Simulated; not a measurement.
**Structure optimisation: titanium, simple cubic**

The calculation used DFT, RPBE, plane waves (420 eV) with PAW, scalar-relativistic. The PAW files were generated under PBE, with cores re-solved for the functional.

k-point mesh 12×12×12, Fermi-Dirac smearing 0.1 eV, no spin polarisation. Cell and atoms relax.

Starting structure:

```yaml
crystal:
  lattice:
    - [2.6717143674, 0.0, 0.0]
    - [0.0, 2.6717143674, 0.0]
    - [0.0, 0.0, 2.6717143674]
  atoms:
    - { symbol: Ti, position: [0.0, 0.0, 0.0] }
hamiltonian:
  xc: rpbe
  pseudopotentials:
    kind: paw
    paw:
      Ti: "pseudopotentials/Ti.paw"
basis:
  ecutwfc: 420
  fft_grid_basis: typed
kpoints:
  mp_grid: { grid: [12, 12, 12], shift: [0, 0, 0] }
magnetization:
  spin_polarized: false
scf:
  occupations: { method: fermi_dirac, width: 0.1 }
relax:
  max_steps: 60
  f_tol: 0.01
  cell: {}
```

**Question.** The pressure at the start is 0.5 GPa. By how much does the volume change?

**Answer.** From 19.07 to 19.20 Å³ per atom, 0.7 %. The final cell has a = 2.678 Å.

**Question.** How much energy does the relaxation gain?

**Answer.** 0.2 meV per atom.

Path of the relaxation (the plane waves are chosen anew near the end, which can shift the energy a little):

```
step  E − E(final) (meV/atom)  V (Å³/atom)  P (GPa)  max force (eV/Å)
   0                     0.18       19.071     0.48             0.000
   1                     0.02       19.200    -0.01             0.000
   2                     0.00       19.200    -0.01             0.000
```

Time and hardware: the RPBE relaxation behind this took 2.1 s on 2 threads (processor not recorded). The program was a development build.
